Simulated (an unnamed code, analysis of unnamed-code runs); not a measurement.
# Reproducing a measured charge-transition level: Mn on the Ga site in GaP

Subject: Mn on the Ga site in GaP. Wanted: its charge-transition level, in one set-up (PBEsol, 64-site cell, PBEsol lattice, 420 eV, k: the single point 1/4 1/4 1/4 then 2x2x2 shifted 0.5 0.5 0.5). The model is a cell of 64 host atoms with 1 Ga taken out and 1 Mn put in. The level is the Fermi energy at which two charge states have equal formation energy, after a correction for the images of the charge. A local or semilocal functional is the cheapest first rung.

Measured beforehand: (0/-1) level above the valence-band top: 0.4 eV, by temperature-dependent Hall effect (quoted in “Electronic structure of transition-atom impurities in GaP”, 1985, V. A. Singh and Alex Zunger, quoting earlier work (1976)). The runs below try to reproduce this.

Main program and level: unnamed code; plane-wave PAW DFT, PBEsol; relaxation of all atoms of a defect supercell.

### Step 1. The starting structure

The cell holds 64 atoms: 31 Ga, 32 P and 1 Mn. Its edges and angles: a = 10.877 Å, b = 10.877 Å, c = 10.877 Å, α = 90.0°, β = 90.0°, γ = 90.0°. It derives from GaP (space group F-43m). Nearest the centre at fractional (0.500, 0.500, 0.500): Mn57 at 0.00 Å, P23 at 2.35 Å, P61 at 2.35 Å, P16 at 2.35 Å, P38 at 2.35 Å, Ga58 at 3.85 Å, Ga60 at 3.85 Å, Ga59 at 3.85 Å.

The host's primitive cell comes from a first run (plane-wave PAW DFT, PBEsol; relaxation of the host's cell and atoms): vectors of 3.846, 3.846 and 3.846 Å. That is 20.11 Å³ an atom, 0.7 % under the diffraction cell's volume. The supercell is built on it.

### Step 2. Relaxation, charge 0

Every later number rests on the structure around the defect, so the atoms are relaxed at the host's lattice first.

relax0/input.yaml reads:

```yaml
relax:
  f_tol: 0.02
  max_steps: 80
  random_displacement: { amplitude: 0.05, seed: 409 }
crystal:
  lattice:
    - [10.87693885, 0.0, 0.0]
    - [0.0, 0.0, -10.87693885]
    - [0.0, 10.87693885, 0.0]
  atoms:
    - { symbol: Ga, position: [0.0, 0.0, 0.0] }
    - { symbol: Ga, position: [0.0, 0.25, 0.25] }
    - { symbol: Ga, position: [0.25, 0.0, 0.25] }
    - { symbol: Ga, position: [0.25, 0.25, 0.0] }
    - { symbol: P, position: [0.125, 0.125, 0.125] }
    - { symbol: P, position: [0.125, 0.375, 0.375] }
    - { symbol: P, position: [0.375, 0.125, 0.375] }
    - { symbol: P, position: [0.375, 0.375, 0.125] }
    - { symbol: Ga, position: [0.0, 0.0, 0.5] }
    - { symbol: Ga, position: [0.0, 0.25, 0.75] }
    - { symbol: Ga, position: [0.25, 0.0, 0.75] }
    - { symbol: Ga, position: [0.25, 0.25, 0.5] }
    - { symbol: P, position: [0.125, 0.125, 0.625] }
    - { symbol: P, position: [0.125, 0.375, 0.875] }
    - { symbol: P, position: [0.375, 0.125, 0.875] }
    - { symbol: P, position: [0.375, 0.375, 0.625] }
    - { symbol: Ga, position: [0.0, 0.5, 0.0] }
    - { symbol: Ga, position: [0.0, 0.75, 0.25] }
    - { symbol: Ga, position: [0.25, 0.5, 0.25] }
    - { symbol: Ga, position: [0.25, 0.75, 0.0] }
    - { symbol: P, position: [0.125, 0.625, 0.125] }
    - { symbol: P, position: [0.125, 0.875, 0.375] }
    - { symbol: P, position: [0.375, 0.625, 0.375] }
    - { symbol: P, position: [0.375, 0.875, 0.125] }
    - { symbol: Ga, position: [0.0, 0.5, 0.5] }
    - { symbol: Ga, position: [0.0, 0.75, 0.75] }
    - { symbol: Ga, position: [0.25, 0.5, 0.75] }
    - { symbol: Ga, position: [0.25, 0.75, 0.5] }
    - { symbol: P, position: [0.125, 0.625, 0.625] }
    - { symbol: P, position: [0.125, 0.875, 0.875] }
    - { symbol: P, position: [0.375, 0.625, 0.875] }
    - { symbol: P, position: [0.375, 0.875, 0.625] }
    - { symbol: Ga, position: [0.5, 0.0, 0.0] }
    - { symbol: Ga, position: [0.5, 0.25, 0.25] }
    - { symbol: Ga, position: [0.75, 0.0, 0.25] }
    - { symbol: Ga, position: [0.75, 0.25, 0.0] }
    - { symbol: P, position: [0.625, 0.125, 0.125] }
    - { symbol: P, position: [0.625, 0.375, 0.375] }
    - { symbol: P, position: [0.875, 0.125, 0.375] }
    - { symbol: P, position: [0.875, 0.375, 0.125] }
    - { symbol: Ga, position: [0.5, 0.0, 0.5] }
    - { symbol: Ga, position: [0.5, 0.25, 0.75] }
    - { symbol: Ga, position: [0.75, 0.0, 0.75] }
    - { symbol: Ga, position: [0.75, 0.25, 0.5] }
    - { symbol: P, position: [0.625, 0.125, 0.625] }
    - { symbol: P, position: [0.625, 0.375, 0.875] }
    - { symbol: P, position: [0.875, 0.125, 0.875] }
    - { symbol: P, position: [0.875, 0.375, 0.625] }
    - { symbol: Ga, position: [0.5, 0.5, 0.0] }
    - { symbol: Ga, position: [0.5, 0.75, 0.25] }
    - { symbol: Ga, position: [0.75, 0.5, 0.25] }
    - { symbol: Ga, position: [0.75, 0.75, 0.0] }
    - { symbol: P, position: [0.625, 0.625, 0.125] }
    - { symbol: P, position: [0.625, 0.875, 0.375] }
    - { symbol: P, position: [0.875, 0.625, 0.375] }
    - { symbol: P, position: [0.875, 0.875, 0.125] }
    - { symbol: Mn, position: [0.5, 0.5, 0.5], spin: 4.0 }
    - { symbol: Ga, position: [0.5, 0.75, 0.75] }
    - { symbol: Ga, position: [0.75, 0.5, 0.75] }
    - { symbol: Ga, position: [0.75, 0.75, 0.5] }
    - { symbol: P, position: [0.625, 0.625, 0.625] }
    - { symbol: P, position: [0.625, 0.875, 0.875] }
    - { symbol: P, position: [0.875, 0.625, 0.875] }
    - { symbol: P, position: [0.875, 0.875, 0.625] }
  host:
    repeats: [2, 2, 2]
    atoms:
      - { symbol: Ga, position: [0.0, 0.0, 0.0] }
      - { symbol: Ga, position: [0.0, 0.5, 0.5] }
      # ... 6 more atoms of the perfect host
basis:
  ecutwfc: 420
  xc_grid: 2
hamiltonian:
  xc: pbesol
kpoints:
  mp_grid: { grid: [1, 1, 1], shift: [0.25, 0.25, 0.25] }
magnetization:
  spin_polarized: true
  initial_magnetization: 4
  spin_locking: { lock_magnetization: hard }
scf:
  occupations: { method: fermi_dirac, width: 0.01 }
  max_iter: 120
output:
  forces: true
  charged_corrections:
    epsilon: 10.63
    static_epsilon: 12.63
    defect_position: [0.5, 0.5, 0.5]
checkpoint:
  write: "../relax0.run"
  compress: false
  write_wavefunctions: true
  write_every: 100000
```

Launch:

```bash
> dft run input.yaml --threads 4 --pin off --max-ram 7536MiB --backend cpu --events-out ev --progress --plain --runs-dir out
```

Numbers of over 12 decimals in the logs are rounded to 6 here.

The program printed:

```text
[... repeated set-up lines and file paths are left out, and long positions are rounded to six places ...]
Engine: dft, aarch64-unknown-linux-gnu
Pseudopotentials: kind: paw
Pseudopotential: Ga, paw, valence charge 13, recommended cutoff 420 eV (normal), Ga.paw
Pseudopotential: P, paw, valence charge 5, recommended cutoff 420 eV (normal), P.paw
Pseudopotential: Mn, paw, valence charge 15, recommended cutoff 420 eV (normal), Mn.paw
Functional definition: PBEsol
  exchange = pbesol_x
  correlation = pbesol_c
Crystal: 64 atoms, lattice volume = 1286.827 Å³
Basis set: ecut = 420 eV, 25269 PW (Γ), exchange–correlation on 150×150×150 points (8 copies of the dense FFT grid, shifted against one another)
Bands: 355, of which v1, the nominal top of the filled ones, is band 289 counted from 1 (288 counted from 0)
Symmetry: 1 space group operations
k-points: 1
Non-local potential: Ga, projectors of the file, l = 0: 2, l = 1: 2, l = 2: 3, l = 3: 1
Non-local potential: P, projectors of the file, l = 0: 2, l = 1: 2, l = 2: 2
Non-local potential: Mn, projectors of the file, l = 0: 3, l = 1: 2, l = 2: 3, l = 3: 1
PAW form: soft (Blöchl's): semilocal exchange-correlation on the pseudo side does not see the compensation charge
PAW frozen core: Ga, regenerated for the run's functional, and the local potential with it (the file was generated under x = pbe(κ = 0.804, μ = 0.219515), c = pbe(β = 0.066725))
PAW frozen core: P, regenerated for the run's functional, and the local potential with it (the file was generated under x = pbe(κ = 0.804, μ = 0.219515), c = pbe(β = 0.066725))
PAW frozen core: Mn, regenerated for the run's functional, and the local potential with it (the file was generated under x = pbe(κ = 0.804, μ = 0.219515), c = pbe(β = 0.066725))
PAW one-centre angular grid: Ga, 590 points (default); XC on 64 Gauss nodes
PAW one-centre angular grid: P, 110 points (default); XC on 64 Gauss nodes
PAW one-centre angular grid: Mn, 590 points (default); XC on 64 Gauss nodes
Initial density: superposition of atomic densities (chi_scale 0.1, normalization cell, long waves kept (reshape's long-wave potential 0.20 eV rms))
Starting moments: Σ|m| = 4 μB on 1 of 64 sites
Initial wavefunctions: pseudopotential atomic-orbital guess
Functional: x = pbesol(κ = 0.804, μ = 0.123457), c = pbesol(β = 0.046)
SCF iter   1: F=—  HF=-143621.800299 eV  |F-HF|=—  |Δ(HF+E_count)|=         —  Δρ=2.51e-2 (↑2.51e-2 ↓2.38e-2)  dr2=4.74e1  dr2_m=8.73e-2  M=4.000 μB ∫|m|=5.004 μB  β_m=0.30  ethr=3.10e-3  ⟨swp⟩=7.5  Hψ=2897  notcnv=0
preconditioner: auto → Resta (q_TF=auto, 2.388 Å⁻¹)  ε∞=4.6  [insulator: Δε(μ)=0.042 eV  Ē_g=13.094 eV  σ=0.010 eV  W_gap=0.78  n_scr=304 (ndim 8)  ℏωp=24.7 eV  f_vac=0.000  D(μ)=19.82/eV (n_scr^D=92)  ε∞_Penn≈4.6]
spin=Collinear: Resta preconditioning applied to the charge; magnetization (m = ρ↑ − ρ↓) channel mixes plain (no charge-response kernel on spin).
SCF iter   2: F=—  HF=-143616.371345 eV  |F-HF|=—  |Δ(HF+E_count)|=    5.43e0  Δρ=1.64e-2 (↑1.60e-2 ↓1.64e-2)  dr2=1.51e1  dr2_m=4.08e-2  M=4.000 μB ∫|m|=4.706 μB  β_m=0.45  ethr=3.10e-3  ⟨swp⟩=3.0  Hψ=1413  notcnv=0  defer=122
SCF iter   3: F=—  HF=-143613.114440 eV  |F-HF|=—  |Δ(HF+E_count)|=    3.26e0  Δρ=8.09e-3 (↑8.09e-3 ↓7.60e-3)  dr2=3.35e0  dr2_m=1.11e-2  M=4.000 μB ∫|m|=4.682 μB  β_m=0.48  ethr=2.62e-3  ⟨swp⟩=2.5  Hψ=1355  notcnv=0  defer=122
SCF iter   4: F=—  HF=-143612.703543 eV  |F-HF|=—  |Δ(HF+E_count)|=   4.11e-1  Δρ=3.46e-3 (↑3.46e-3 ↓2.11e-3)  dr2=3.36e-1  dr2_m=1.98e-2  M=4.000 μB ∫|m|=4.643 μB  β_m=0.54  ethr=5.80e-4  ⟨swp⟩=3.5  Hψ=1308  notcnv=0  defer=122
SCF iter   5: F=—  HF=-143612.711554 eV  |F-HF|=—  |Δ(HF+E_count)|=   8.01e-3  Δρ=9.55e-4 (↑9.55e-4 ↓8.88e-4)  dr2=5.51e-2  dr2_m=7.88e-4  M=4.000 μB ∫|m|=4.650 μB  β_m=0.58  ethr=5.81e-5  ⟨swp⟩=4.0  Hψ=1428  notcnv=0  defer=118
SCF iter   6: F=—  HF=-143612.721316 eV  |F-HF|=—  |Δ(HF+E_count)|=         —  Δρ=4.03e-4 (↑4.03e-4 ↓3.25e-4)  dr2=7.22e-3  dr2_m=1.95e-4  M=4.000 μB ∫|m|=4.632 μB  β_m=0.58  ethr=9.54e-6  ⟨swp⟩=3.5  Hψ=1296  notcnv=0  defer=118
SCF iter   7: F=—  HF=-143612.724352 eV  |F-HF|=—  |Δ(HF+E_count)|=   3.04e-3  Δρ=1.89e-4 (↑1.89e-4 ↓1.88e-4)  dr2=1.85e-3  dr2_m=8.10e-6  M=4.000 μB ∫|m|=4.635 μB  β_m=0.79  ethr=1.25e-6  ⟨swp⟩=2.0  Hψ=865  notcnv=0  defer=118
SCF iter   8: F=—  HF=-143612.726152 eV  |F-HF|=—  |Δ(HF+E_count)|=   1.80e-3  Δρ=1.30e-4 (↑1.30e-4 ↓5.51e-5)  dr2=4.27e-4  dr2_m=4.04e-5  M=4.000 μB ∫|m|=4.630 μB  β_m=0.74  ethr=3.20e-7  ⟨swp⟩=2.0  Hψ=1302  notcnv=0  defer=118
SCF iter   9: F=—  HF=-143612.726181 eV  |F-HF|=—  |Δ(HF+E_count)|=   2.90e-5  Δρ=4.54e-5 (↑4.54e-5 ↓2.73e-5)  dr2=7.13e-5  dr2_m=4.36e-6  M=4.000 μB ∫|m|=4.633 μB  β_m=0.73  ethr=7.39e-8  ⟨swp⟩=2.0  Hψ=1075  notcnv=0  defer=118
SCF iter  10: F=—  HF=-143612.726184 eV  |F-HF|=—  |Δ(HF+E_count)|=   2.93e-6  Δρ=1.64e-5 (↑1.64e-5 ↓4.99e-6)  dr2=4.70e-6  dr2_m=8.08e-7  M=4.000 μB ∫|m|=4.632 μB  β_m=0.74  ethr=1.23e-8  ⟨swp⟩=2.5  Hψ=1292  notcnv=0  defer=118
SCF iter  11: F=-143612.726180 eV  HF=-143612.726185 eV  |F-HF|=4.71e-6  |Δ(HF+E_count)|=   8.13e-7  Δρ=9.98e-6 (↑9.98e-6 ↓7.71e-6)  dr2=5.34e-6  dr2_m=7.25e-8  M=4.000 μB ∫|m|=4.631 μB  ethr=8.14e-10  ⟨swp⟩=2.0  Hψ=2149  notcnv=0
SCF 1 converged in 11 iterations: F = -143612.726180 eV  dr2 = 5.34e-6
  greatest PAW one-centre occupation: 1.002 electrons in one spin orbital (limit 2), on the Mn atom at site 56 (counted from 0), in its partial waves of l = 1
relax step   1: F+E_penalty+E_count = -143612.72617997 eV  Δ(F+E_penalty+E_count) = +0.000e0 eV  max|allowed force component| = 9.590e-1 eV/Å  Δτ_max = 0.0000 Å  (11 SCF iters, dr2 threshold 1.00e-5 eV, accepted)
[... the SCF cycles and remarks between the steps are left out from here to the last step ...]
relax step   2: F+E_penalty+E_count = -143613.56652637 eV  Δ(F+E_penalty+E_count) = -8.403e-1 eV  max|allowed force component| = 3.912e-1 eV/Å  Δτ_max = 0.0622 Å  (7 SCF iters, dr2 threshold 5.75e-5 eV, accepted)
relax step   3: F+E_penalty+E_count = -143613.61483455 eV  Δ(F+E_penalty+E_count) = -4.831e-2 eV  max|allowed force component| = 3.648e-1 eV/Å  Δτ_max = 0.2000 Å  (7 SCF iters, dr2 threshold 9.56e-6 eV, accepted)
relax step   4: F+E_penalty+E_count = -143613.69869470 eV  Δ(F+E_penalty+E_count) = -8.386e-2 eV  max|allowed force component| = 1.095e-1 eV/Å  Δτ_max = 0.1501 Å  (7 SCF iters, dr2 threshold 2.21e-5 eV, accepted)
relax step   5: F+E_penalty+E_count = -143613.70251319 eV  Δ(F+E_penalty+E_count) = -3.818e-3 eV  max|allowed force component| = 2.778e-2 eV/Å  Δτ_max = 0.0138 Å  (8 SCF iters, dr2 threshold 1.08e-6 eV, accepted)
relax step   6: F+E_penalty+E_count = -143613.70306525 eV  Δ(F+E_penalty+E_count) = -5.521e-4 eV  max|allowed force component| = 1.072e-2 eV/Å  Δτ_max = 0.0046 Å  (8 SCF iters, accepted)
relax step   7: F+E_penalty+E_count = -143613.70319472 eV  Δ(F+E_penalty+E_count) = -1.295e-4 eV  max|allowed force component| = 1.286e-2 eV/Å  Δτ_max = 0.0032 Å  (7 SCF iters, accepted)
relax step   8: F+E_penalty+E_count = -143613.70343953 eV  Δ(F+E_penalty+E_count) = -2.448e-4 eV  max|allowed force component| = 1.511e-2 eV/Å  Δτ_max = 0.0102 Å  (8 SCF iters, accepted)
relax step   9: F+E_penalty+E_count = -143613.70364877 eV  Δ(F+E_penalty+E_count) = -2.092e-4 eV  max|allowed force component| = 2.128e-2 eV/Å  Δτ_max = 0.0114 Å  (7 SCF iters, accepted)
relax step  10: F+E_penalty+E_count = -143613.68943528 eV  Δ(F+E_penalty+E_count) = +1.421e-2 eV  max|allowed force component| = 1.765e-1 eV/Å  Δτ_max = 0.0276 Å  (8 SCF iters, dr2 threshold 4.53e-7 eV, rejected (line search))
relax step  11: F+E_penalty+E_count = -143613.70410408 eV  Δ(F+E_penalty+E_count) = -4.553e-4 eV  max|allowed force component| = 9.603e-3 eV/Å  Δτ_max = 0.0134 Å  (8 SCF iters, accepted)
SCF iter   1: F=—  HF=-143613.705242 eV  |F-HF|=—  |Δ(HF+E_count)|=         —  Δρ=2.25e-4 (↑2.25e-4 ↓1.11e-4)  dr2=7.51e-4  dr2_m=1.59e-4  M=4.000 μB ∫|m|=4.659 μB  β_m=0.65  ethr=5.43e-7  ⟨swp⟩=5.0  Hψ=2007  notcnv=0  defer=118
SCF iter   2: F=—  HF=-143613.704115 eV  |F-HF|=—  |Δ(HF+E_count)|=   1.13e-3  Δρ=4.66e-5 (↑4.66e-5 ↓4.38e-5)  dr2=7.73e-5  dr2_m=4.35e-6  M=4.000 μB ∫|m|=4.659 μB  β_m=0.51  ethr=1.30e-7  ⟨swp⟩=2.0  Hψ=1400  notcnv=0  defer=118
SCF iter   3: F=—  HF=-143613.704108 eV  |F-HF|=—  |Δ(HF+E_count)|=   6.77e-6  Δρ=3.84e-5 (↑3.84e-5 ↓2.32e-5)  dr2=2.18e-5  dr2_m=4.54e-6  M=4.000 μB ∫|m|=4.659 μB  β_m=0.70  ethr=1.34e-8  ⟨swp⟩=2.5  Hψ=855  notcnv=0  defer=118
SCF iter   4: F=—  HF=-143613.704108 eV  |F-HF|=—  |Δ(HF+E_count)|=   2.38e-7  Δρ=4.40e-6 (↑4.40e-6 ↓3.95e-6)  dr2=9.33e-7  dr2_m=3.21e-8  M=4.000 μB ∫|m|=4.659 μB  β_m=0.71  ethr=3.76e-9  ⟨swp⟩=2.0  Hψ=1288  notcnv=0  defer=118
SCF iter   5: F=—  HF=-143613.704108 eV  |F-HF|=—  |Δ(HF+E_count)|=   1.57e-8  Δρ=3.02e-6 (↑3.02e-6 ↓1.91e-6)  dr2=1.49e-7  dr2_m=3.07e-8  M=4.000 μB ∫|m|=4.659 μB  β_m=0.68  ethr=1.61e-10  ⟨swp⟩=3.0  Hψ=1392  notcnv=0  defer=118
SCF iter   6: F=-143613.704108 eV  HF=-143613.704108 eV  |F-HF|=5.72e-8  |Δ(HF+E_count)|=   2.30e-8  Δρ=1.20e-6 (↑9.78e-7 ↓1.20e-6)  dr2=8.41e-8  dr2_m=3.32e-9  M=4.000 μB ∫|m|=4.659 μB  ethr=1.73e-11  ⟨swp⟩=3.0  Hψ=2622  notcnv=0
SCF 12 converged in 6 iterations: F = -143613.704108 eV  dr2 = 8.41e-8
relax step  12: F+E_penalty+E_count = -143613.70410813 eV  Δ(F+E_penalty+E_count) = -4.045e-6 eV  max|allowed force component| = 7.793e-3 eV/Å  Δτ_max = 0.0050 Å  (6 SCF iters, accepted)
NSCF: frozen V_eff on 1 k-points
the band table was solved once a step of the walk had ended and its energy, with any forces and stress, was formed, with the checks that follow a solve (2750 applications of the Hamiltonian). They found nothing against the state; [...]
SCF converged after 6 iterations
Stability checked in part: among states of this total moment the steps that led to this state did not find it unstable. No probe was made; neither looks for a lower state of another moment (fixed_total_moment; see scf.lower_state_search)
Magnetization: 4.0000 μB (291.0000 up, 287.0000 down)
Absolute magnetization: 4.6575 μB (∫|ρ↑−ρ↓|, with the PAW one-centre terms)
Spin contamination: 0.2732 ħ² per cell (⟨S²⟩ above its minimum at these occupations)
Per-site moments (μB) at R_I (Å): [(-0.000532777, 0.970310), (0.000663408, 0.969585), (0.000659704, 0.969645), [... 61 left out ...]
Free energy (F): -143613.704108 eV
Harris-Foulkes:  -143613.704108 eV  (|F-HF|=5.72e-8)
Internal energy: -143613.703262 eV  (E = F + TS)
E sigma→0 (E₀):  -143613.703685 eV
Entropy (-TS):   -0.000847 eV (-0.013 meV/atom)
Fermi energy:    7.341202 (↑ 7.341202, ↓ 7.409650) eV
--- Per-component energies (eV) ---
  E_band       = -2171.360355
  E_kinetic    = 6144.600444
  E_local      = -70854.693369  (includes V_loc(G=0)·N_el)
  E_nonlocal   = 14542.975019
  E_hartree    = 32590.500074
  E_xc         = -4194.042472
  E_vxc        = -3895.443441  (∫ρ·V_xc dr)
  E_paw        = -79437.792579  (= ΣΔE_a)
  E_vpaw       = -13289.783561  (= ΣTr[D̂ρ^β])
  E_aug_tail   = -0.003153  (compensation charges beyond the density's cutoff)
  E_ewald      = -42433.644262
  E_core_change = 28.397037  (= ΣΔE_core)
  E_smearing   = -0.000847  (= −TS)
  E_closure    = -0.000000  (closes the sum)
  Σ components = -143613.704108   (vs F -143613.704108, Δ=0.00e0)
--- Forces (eV/Å), atoms counted from 1 ---
  atom   1  Ga     0.00030787     0.00040480     0.00043022
  atom   2  Ga     0.00072958    -0.00088970     0.00023833
  [... 9 atoms left out ...]
  atom  12  Ga     0.00024986    -0.00202389    -0.00061741
  [... 3 atoms left out ...]
  atom  16  P      0.00056749    -0.00053663    -0.00288324
  [... 2 atoms left out ...]
  atom  19  Ga    -0.00042998    -0.00105029    -0.00000384
  [... 3 atoms left out ...]
  atom  23  P      0.00779372    -0.00269822     0.00422548
  [... 4 atoms left out ...]
  atom  28  Ga    -0.00098237     0.00200041     0.00021392
  [... 9 atoms left out ...]
  atom  38  P     -0.00004810    -0.00770819    -0.00403190
  [... 3 atoms left out ...]
  atom  42  Ga    -0.00125405     0.00216993     0.00009869
  [... 1 atom left out ...]
  atom  44  Ga     0.00152788     0.00231987     0.00087364
  [... 12 atoms left out ...]
  atom  57  Mn    -0.00564806     0.00344831    -0.00043579
  [... 3 atoms left out ...]
  atom  61  P     -0.00026933    -0.00196297    -0.00086787
  [... 3 atoms left out ...]
  max |Σ_I F_I| component: 3.24e-5 eV/Å
--- Band table (eV) ---
  k-point 0 ↑: bands = ["-73.4496", "-42.3941", "-42.2905", "-42.2788", [... 347 left out ...] "11.9379", "11.9529", "11.9815", "11.9818"]
  k-point 0 ↓: bands = ["-69.8211", "-38.9505", "-38.7676", "-38.5581", [... 347 left out ...] "11.9598", "11.9726", "12.0303", "12.0350"]
--- Relaxed structure (12 steps of the walk, 11 accepted, 0 SCFs on fresh bases) ---
  F+E_penalty+E_count = -143613.70410813 eV   max|allowed force component| = 7.793e-3 eV/Å
  atoms:
    - { symbol: Ga, position: [0.000119, -0.000481, 0.000156] }
    - { symbol: Ga, position: [0.000395, 0.249317, 0.249639] }
    [... 9 atoms left out ...]
    - { symbol: Ga, position: [0.249521, 0.248899, 0.499522] }
    [... 3 atoms left out ...]
    - { symbol: P, position: [0.376583, 0.376060, 0.619780] }
    [... 2 atoms left out ...]
    - { symbol: Ga, position: [0.249910, 0.500815, 0.250931] }
    [... 3 atoms left out ...]
    - { symbol: P, position: [0.372258, 0.623377, 0.379800] }
    [... 4 atoms left out ...]
    - { symbol: Ga, position: [0.248302, 0.751893, 0.500053] }
    [... 9 atoms left out ...]
    - { symbol: P, position: [0.624077, 0.371694, 0.379755] }
    [... 3 atoms left out ...]
    - { symbol: Ga, position: [0.501761, 0.251192, 0.747539] }
    [... 1 atom left out ...]
    - { symbol: Ga, position: [0.752606, 0.247684, 0.499938] }
    [... 12 atoms left out ...]
    - { symbol: Mn, position: [0.499032, 0.498334, 0.495815] }
    [... 3 atoms left out ...]
    - { symbol: P, position: [0.621414, 0.620760, 0.621385] }
    [... 3 atoms left out ...]
```

The job ended after 15 min (4 threads of Arm Neoverse V1, shared host; peak memory 4.7 GiB; 58 min of CPU time).

The steps of the relaxation:

```tsv
step	energy less that of the first step (eV)	largest force component (eV/Å)
1	0.0000	0.9590
2	-0.8403	0.3912
3	-0.8887	0.3648
4	-0.9725	0.1095
5	-0.9763	0.0278
6	-0.9769	0.0107
7	-0.9770	0.0129
8	-0.9773	0.0151
9	-0.9775	0.0213
10	-0.9633	0.1765
11	-0.9779	0.0096
12	-0.9779	0.0078
```

Relaxation step 10 was tried and not accepted.

The atoms that moved most (Å, from the sites as typed, ahead of the random displacement, the mean shift of all atoms taken out):

```tsv
atom	dx	dy	dz	length
P61	-0.039	-0.040	0.039	0.068
P16	0.017	-0.057	-0.019	0.063
P23	-0.030	0.052	0.010	0.061
P38	-0.010	0.051	0.029	0.060
Mn57	-0.010	-0.046	0.011	0.048
Ga42	0.019	-0.027	-0.020	0.039
Ga27	0.019	-0.027	-0.019	0.038
Ga44	0.028	-0.001	0.018	0.034
```

Neighbours of Mn57 at the end:

```tsv
atom	distance (Å)
P38	2.311
P23	2.312
P16	2.315
P61	2.326
Ga50	3.790
Ga51	3.791
Ga34	3.799
Ga19	3.800
Ga42	3.837
Ga12	3.838
Ga27	3.839
Ga60	3.853
```

Read from the output:

```
free energy                           : -143613.7041 eV
smearing term TS                      : 8.47e-4 eV
total moment                          : 4.000 μB
integral of the absolute spin density : 4.658 μB
spin contamination                    : 0.2732
```

The relaxation ends 15 meV an atom lower than the displaced start, with a largest force component of 0.0078 eV/Å.

(Continued in part 2 of 2.)

[Logs are printed without paths, hosts, clocks, repeated set-up lines and the standing remarks that a program may print on its own settings, such as how far it seeks lower states.]

[Hosts, paths, dates, database ids (printed as entryN), source tags and the programs' standing remarks are cut or masked in the printed files.]

[For some hosts the program warned that the k-mesh of the response run may be too coarse for force constants and the static dielectric constant; such warnings are not shown here.]
